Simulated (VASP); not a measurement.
# SrTiO3 (Pm-3m) in VASP: band structure with PBEsol

Aim: the band structure of SrTiO3 with PBEsol.

Program: VASP 6.6.1. These are calculated values, not measurements. Logs are shortened: lines on timing, memory, paths and dates and some standing lists are left out, and cuts for length are marked.

### Step 1. Starting point

It takes space group Pm-3m (No. 221, cubic). Conventional cell: a = 3.895 Å, b = 3.895 Å, c = 3.895 Å, α = 90.00°, β = 90.00°, γ = 90.00°. Around Sr (site symmetry m-3m) lie 12 O at 2.75 Å. Ti (site symmetry m-3m) is surrounded by 6 O at 1.95 Å. Around O (site symmetry 4/mmm) lie 2 Ti at 1.95 Å.

The cell was built by a generator and needn't be a form met in nature.

### Step 2. Band structure, PBEsol

INCAR

```
PREC = Accurate
ENCUT = 520
EDIFF = 1E-6
ISMEAR = 0
SIGMA = 0.02
LREAL = F
LASPH = T
NELM = 60
ALGO = Normal
ISIF = 2
LWAVE = F
LCHARG = F
LMAXMIX = 4
GGA = PS
KPAR = 2
```

KPOINTS

```
Automatic mesh
0
Gamma
  8 8 8
```

POSCAR

```
SrTiO3                                  
1.0
    3.8947817624      0.0000000000     -0.0000000000
   -0.0000000000      3.8947817624     -0.0000000000
    0.0000000000      0.0000000000      3.8947817624
  Sr              Ti              O             
     1     1     3
Direct
     0.0000000000000000    0.0000000000000000    0.0000000000000000
     0.5000000000000000    0.5000000000000000    0.5000000000000000
     0.5000000000000000    0.5000000000000000    0.0000000000000000
     0.0000000000000000    0.5000000000000000    0.5000000000000000
     0.5000000000000000    0.0000000000000000    0.5000000000000000
```

KPOINTS_OPT

```
path GXMGRX,MR
10
line-mode
reciprocal
 0.0000000000  0.0000000000  0.0000000000  G
 0.0000000000  0.5000000000  0.0000000000  X

 0.0000000000  0.5000000000  0.0000000000  X
 0.5000000000  0.5000000000  0.0000000000  M

 0.5000000000  0.5000000000  0.0000000000  M
 0.0000000000  0.0000000000  0.0000000000  G

 0.0000000000  0.0000000000  0.0000000000  G
 0.5000000000  0.5000000000  0.5000000000  R

 0.5000000000  0.5000000000  0.5000000000  R
 0.0000000000  0.5000000000  0.0000000000  X

 0.5000000000  0.5000000000  0.0000000000  M
 0.5000000000  0.5000000000  0.5000000000  R
```

Potentials or basis: VASP PAW PBE potentials, release 64 (Sr_sv, Ti_sv, O).

Started as:

```bash
$ cat potpaw_PBE.64/Sr_sv/POTCAR potpaw_PBE.64/Ti_sv/POTCAR potpaw_PBE.64/O/POTCAR > POTCAR
$ mpirun -np 2 vasp_std > vasp.out
```

OUTCAR:

```text
PREC = Accurate
   ENCUT = 520
   EDIFF = 1E-6
   ISMEAR = 0
   LREAL = F
   LASPH = T
   NELM = 60
   ISIF = 2
   GGA = PS

 ion  position               nearest neighbor table
   1  0.000  0.000  0.000-   3 2.75   4 2.75   5 2.75   4 2.75   5 2.75   3 2.75   4 2.75   4 2.75
                             3 2.75   5 2.75   5 2.75   3 2.75   2 3.37   2 3.37   2 3.37   2 3.37
   2  0.500  0.500  0.500-   3 1.95   4 1.95   5 1.95   3 1.95   5 1.95   4 1.95   1 3.37   1 3.37
                             1 3.37   1 3.37   1 3.37   1 3.37   1 3.37   1 3.37
   3  0.500  0.500  0.000-   2 1.95   2 1.95   1 2.75   1 2.75   1 2.75   1 2.75
   4  0.000  0.500  0.500-   2 1.95   2 1.95   1 2.75   1 2.75   1 2.75   1 2.75
   5  0.500  0.000  0.500-   2 1.95   2 1.95   1 2.75   1 2.75   1 2.75   1 2.75

  LATTYP: Found a simple cubic cell.
 ALAT       =     3.8947817624

  Lattice vectors:

 A1 = (   3.8947817624,   0.0000000000,   0.0000000000)
 A2 = (   0.0000000000,   3.8947817624,   0.0000000000)
 A3 = (   0.0000000000,   0.0000000000,   3.8947817624)

Analysis of symmetry for initial positions (statically):
=====================================================================
 Subroutine PRICEL returns:
 Original cell was already a primitive cell.

 Routine SETGRP: Setting up the symmetry group for a
 simple cubic supercell.

 Subroutine GETGRP returns: Found 48 space group operations
 (whereof 48 operations were pure point group operations)
 out of a pool of 48 trial point group operations.

The static configuration has the point symmetry O_h .

Analysis of symmetry for dynamics (positions and initial velocities):
=====================================================================
 Subroutine PRICEL returns:
 Original cell was already a primitive cell.

 Routine SETGRP: Setting up the symmetry group for a
 simple cubic supercell.

 Subroutine GETGRP returns: Found 48 space group operations
 (whereof 48 operations were pure point group operations)
 out of a pool of 48 trial point group operations.

The dynamic configuration has the point symmetry O_h .

 Subroutine INISYM returns: Found 48 space group operations
 (whereof 48 operations are pure point group operations),
 and found     1 'primitive' translations

----------------------------------------------------------------------------------------

                                     Primitive cell

  volume of cell :      59.0812

  direct lattice vectors                    reciprocal lattice vectors
     3.894781762  0.000000000  0.000000000     0.256753795  0.000000000  0.000000000
     0.000000000  3.894781762  0.000000000     0.000000000  0.256753795  0.000000000
     0.000000000  0.000000000  3.894781762     0.000000000  0.000000000  0.256753795

  length of vectors
     3.894781762  3.894781762  3.894781762     0.256753795  0.256753795  0.256753795

  position of ions in fractional coordinates (direct lattice)
     0.000000000  0.000000000  0.000000000
     0.500000000  0.500000000  0.500000000
     0.500000000  0.500000000  0.000000000
     0.000000000  0.500000000  0.500000000
     0.500000000  0.000000000  0.500000000

  ion indices of the primitive-cell ions
   primitive index   ion index
                 1           1
                 2           2
                 3           3
                 4           4
                 5           5

----------------------------------------------------------------------------------------

 KPOINTS: Automatic mesh

Automatic generation of k-mesh.
 Grid dimensions read from file:
 generate k-points for:    8    8    8

 Generating k-lattice:

  Cartesian coordinates                     Fractional coordinates (reciprocal lattice)
     0.032094224  0.000000000  0.000000000     0.125000000  0.000000000  0.000000000
     0.000000000  0.032094224  0.000000000     0.000000000  0.125000000  0.000000000
     0.000000000  0.000000000  0.032094224     0.000000000  0.000000000  0.125000000

  Length of vectors
     0.032094224  0.032094224  0.032094224

  Shift w.r.t. Gamma in fractional coordinates (k-lattice)
     0.000000000  0.000000000  0.000000000

 Subroutine IBZKPT returns following result:
 ===========================================

 Found     35 irreducible k-points:

 Following reciprocal coordinates:
            Coordinates               Weight
  0.000000  0.000000  0.000000      1.000000
  0.125000  0.000000  0.000000      6.000000
  0.250000  0.000000  0.000000      6.000000
  0.375000  0.000000  0.000000      6.000000
  0.500000  0.000000  0.000000      3.000000
  0.125000  0.125000  0.000000     12.000000
[... 16 lines left out ...]
  0.375000  0.375000  0.125000     24.000000
  0.500000  0.375000  0.125000     24.000000
 [... further k-points ...]
   k-points           NKPTS =     35   k-points in BZ     NKDIM =     35   number of bands    NBANDS=     24
   number of dos      NEDOS =    301   number of ions     NIONS =      5
   total plane-waves  NPLWV =  27000
   dimension x,y,z NGX =    30 NGY =   30 NGZ =   30
   dimension x,y,z NGXF=    60 NGYF=   60 NGZF=   60
   ions per type =               1   1   3
   NGX,Y,Z   is equivalent  to a cutoff of  12.81, 12.81, 12.81 a.u.
   NGXF,Y,Z  is equivalent  to a cutoff of  25.61, 25.61, 25.61 a.u.
 SYSTEM =  unknown system
   PREC   = accura    normal or accurate (medium, high low for compatibility)
   ISTART =      0    job   : 0-new  1-cont  2-samecut
   ICHARG =      2    charge: 1-file 2-atom 10-const
   ISPIN  =      1    spin polarized calculation?
   LNONCOLLINEAR =      F non collinear calculations
   LSORBIT =      F    spin-orbit coupling
   LASPH  =      T    aspherical Exc in radial PAW
   ENCUT  =  520.0 eV  38.22 Ry    6.18 a.u.   7.24  7.24  7.24*2*pi/ulx,y,z
   NELM   =     60;   NELMIN=  2; NELMDL= -5     # of ELM steps
   EDIFF  = 0.1E-05   stopping-criterion for ELM
   LREAL  =      F    real-space projection
   EDIFFG = 0.1E-04   stopping-criterion for IOM
   NSW    =      0    number of steps for IOM
   IBRION =     -1    ionic relax: 0-MD 1-quasi-New 2-CG
   NFREE  =      0    steps in history (QN), initial steepest desc. (CG)
   ISIF   =      2    stress and relaxation
   ISYM   =      2    0-nonsym 1-usesym 2-fastsym
   POTIM  = 0.5000    time-step for ionic-motion
   TEBEG  =    0.0;   TEEND  =   0.0 temperature during run
   PSTRESS=    0.0 pullay stress
   NELECT =      40.0000    total number of electrons
   NUPDOWN=      -1.0000    fix difference up-down
   EMIN   =  10.00;   EMAX   =-10.00  energy-range for DOS
   EFERMI =   0.00;   METHOD = LEGACY
   ISMEAR =     0;   SIGMA  =   0.02  broadening in eV -4-tet -1-fermi 0-gaus
   EFERMI_NEDOS =   21; number of points for ismear=-14 and -15
   IALGO  =     38    algorithm
   IMIX   =      4    mixing-type and parameters
     AMIX     =   0.40;   BMIX     =  1.00
     AMIX_MAG =   1.60;   BMIX_MAG =  1.00
  volume/ion in A,a.u.               =      11.82        79.74
  Fermi-wavevector in a.u.,A,eV,Ry     =   1.437513  2.716505 28.115662  2.066443
  Thomas-Fermi vector in A             =   2.556582
   LORBIT       =      0    0 simple, 1 ext, 2 COOP (PROOUT), +10 PAW based schemes
   GGA     = PS    functional components
   LHFCALC =     F    Hartree Fock is set to
   AEXX    =    0.0000 exact exchange contribution
   IVDW    =     0    specifies the selected vdW correction
   LEPSILON=     F    determine dielectric tensor
   LRPA    =     F    only Hartree local field effects (RPA)
 non-spin polarized calculation
 Gauss-broadening in eV      SIGMA  =   0.02
  energy-cutoff  :      520.00
  volume of cell :       59.08
 maximum number of plane-waves:      1622
 NGX is ok and might be reduce to    30
   NGX = 15   NGY = 15   NGZ = 15

 number of electron      40.0000011 magnetization

 Free energy of the ion-electron system (eV)
  ---------------------------------------------------
  ext. energy  EPLUGINS =         0.00000000
  ---------------------------------------------------
  free energy    TOTEN  =       -42.01633037 eV

  energy without entropy =      -42.01633037  energy(sigma->0) =      -42.01633037

 E-fermi :   4.2741     XC(G=0): -11.5817

 val. band max:        4.0903644071   @ k =   0.5000   0.5000   0.5000
 cond. band min:       5.9057971643   @ k =   0.0000   0.0000   0.0000
 fundamental gap:      1.8154327572
 Fermi energy:         4.2740627741

 k-point     1 :       0.0000    0.0000    0.0000
  band No.  band energies     occupation
      1     -52.0771      2.00000
      2     -28.5312      2.00000
      3     -28.4444      2.00000
      4     -28.4444      2.00000
      5     -28.4444      2.00000
      6     -13.2982      2.00000
[... 16 lines left out ...]
     23       5.9058      0.00000
     24       8.4809      0.00000

 k-point     2 :       0.1250    0.0000    0.0000
  band No.  band energies     occupation
      1     -52.0768      2.00000
      2     -28.5503      2.00000
      3     -28.4440      2.00000
      4     -28.4440      2.00000
      5     -28.4327      2.00000
      6     -13.3048      2.00000
[... 16 lines left out ...]
     23       6.2730      0.00000
     24       8.4866      0.00000

 k-point     3 :       0.2500    0.0000    0.0000
  band No.  band energies     occupation
      1     -52.0762      2.00000
      2     -28.5881      2.00000
      3     -28.4428      2.00000
      4     -28.4428      2.00000
      5     -28.4126      2.00000
      6     -13.3725      2.00000
[... 16 lines left out ...]
     23       7.0100      0.00000
     24       8.4945      0.00000
[... 514 lines left out ...]
 k-point    23 :       0.3750    0.3750    0.1250
  band No.  band energies     occupation
      1     -52.0740      2.00000
      2     -28.5545      2.00000
      3     -28.5067      2.00000
      4     -28.4524      2.00000
      5     -28.4383      2.00000
      6     -12.8785      2.00000
[... 16 lines left out ...]
     23       8.1213      0.00000
     24       9.9149      0.00000

 k-point    24 :       0.5000    0.3750    0.1250
  band No.  band energies     occupation
      1     -52.0738      2.00000
      2     -28.5473      2.00000
      3     -28.5063      2.00000
      4     -28.4556      2.00000
      5     -28.4499      2.00000
      6     -12.7872      2.00000
[... 16 lines left out ...]
     23       8.2753      0.00000
     24       9.9467      0.00000

 [... further k-points ...]

------------------------ aborting loop because EDIFF is reached ----------------------------------------

  FORCE on cell =-STRESS in cart. coord.  units (eV):
  Direction    XX          YY          ZZ          XY          YZ          ZX
  --------------------------------------------------------------------------------------
  -------------------------------------------------------------------------------------
  Total        0.0459625      0.0459625      0.0459625      0.0000000     -0.0000000      0.0000000
  in kB        1.2464217      1.2464217      1.2464217      0.0000000     -0.0000000      0.0000000
  external PRESSURE =       1.2464217 kB  Pullay stress =       0.0000000 kB

 VOLUME and BASIS-vectors are now :
 -----------------------------------------------------------------------------
  energy-cutoff  :      520.00
  volume of cell :       59.08
      direct lattice vectors                 reciprocal lattice vectors
     3.894781762  0.000000000  0.000000000     0.256753795  0.000000000  0.000000000
     0.000000000  3.894781762  0.000000000     0.000000000  0.256753795  0.000000000
     0.000000000  0.000000000  3.894781762     0.000000000  0.000000000  0.256753795

 POSITION                                       TOTAL-FORCE (eV/Angst)
 -----------------------------------------------------------------------------------
      0.00000      0.00000      0.00000         0.000000      0.000000      0.000000
      1.94739      1.94739      1.94739         0.000000      0.000000      0.000000
      1.94739      1.94739      0.00000         0.000000      0.000000      0.000000
      0.00000      1.94739      1.94739         0.000000      0.000000      0.000000
      1.94739      0.00000      1.94739         0.000000      0.000000      0.000000
 -----------------------------------------------------------------------------------
    total drift:                                0.000000      0.000000     -0.000000

  FREE ENERGIE OF THE ION-ELECTRON SYSTEM (eV)
  ---------------------------------------------------
  free  energy   TOTEN  =       -42.0163303663 eV

  energy  without entropy=      -42.0163303663  energy(sigma->0) =      -42.01633037
```

It took 21 s on 2 MPI ranks of AMD EPYC 9R45 (Zen 5), shared host; peak memory 0.2 GiB.

Results:

- Free energy: -42.0163 eV
- Pressure: 0.1 GPa
- Band gap on the k mesh: 1.82 eV, indirect (least direct gap 2.17 eV)
- Band gap along the path: 1.82 eV, indirect (least direct gap 2.17 eV)

Levels at the corners of the path, in eV from the valence-band top:
```tsv
point	band 17	band 18	band 19	band 20	band 21	band 22	band 23	band 24
Γ	-1.20	-0.35	-0.35	-0.35	1.82	1.82	1.82	4.39
X	-2.41	-2.06	-0.74	-0.74	2.00	3.82	3.82	4.41
X	-2.41	-2.06	-0.74	-0.74	2.00	3.82	3.82	4.41
M	-1.74	-1.60	-1.60	-0.10	3.83	3.83	4.28	5.38
M	-1.74	-1.60	-1.60	-0.10	3.83	3.83	4.28	5.38
Γ	-1.20	-0.35	-0.35	-0.35	1.82	1.82	1.82	4.39
Γ	-1.20	-0.35	-0.35	-0.35	1.82	1.82	1.82	4.39
R	-3.80	0.00	0.00	0.00	4.52	4.52	4.52	6.89
R	-3.80	0.00	0.00	0.00	4.52	4.52	4.52	6.89
X	-2.41	-2.06	-0.74	-0.74	2.00	3.82	3.82	4.41
M	-1.74	-1.60	-1.60	-0.10	3.83	3.83	4.28	5.38
R	-3.80	0.00	0.00	0.00	4.52	4.52	4.52	6.89
```

Caveat: the PAW data sets were made with another functional, which shifts forces and pressure a little.
